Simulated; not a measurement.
# One slab under several functionals: bcc Nb (111), 5 layers

All-electron LAPW, scalar-relativistic, no spin–orbit coupling; no spin polarisation. Each functional has its own bulk lattice constant and relaxed 1×1 slab, with 16 to 20 Å of vacuum and a dipole correction.

| functional | area (Å²) | γ (J/m²) | Φ (eV) | Δd12 (%) |
| --- | --- | --- | --- | --- |
| LDA | 18.28 | ? | 3.97 | -16.7 |
| PBEsol | 18.55 | ? | 3.77 | -15.5 |
| r²SCAN | 18.92 | 2.50 | 3.63 | -14.7 |

Problem. Fill in "γ (J/m²)" for the row "LDA".

Solution. 2.76.

Problem. Give the missing entry: row "PBEsol", column "γ (J/m²)".

Solution. 2.65.

Timing: 9 timed runs behind this needed 20 s to 3.1 min of wall time each (median 61 s), on 2 threads of Arm Neoverse V2 or Intel Xeon 6975P-C (Granite Rapids). Shared hosts; development build.
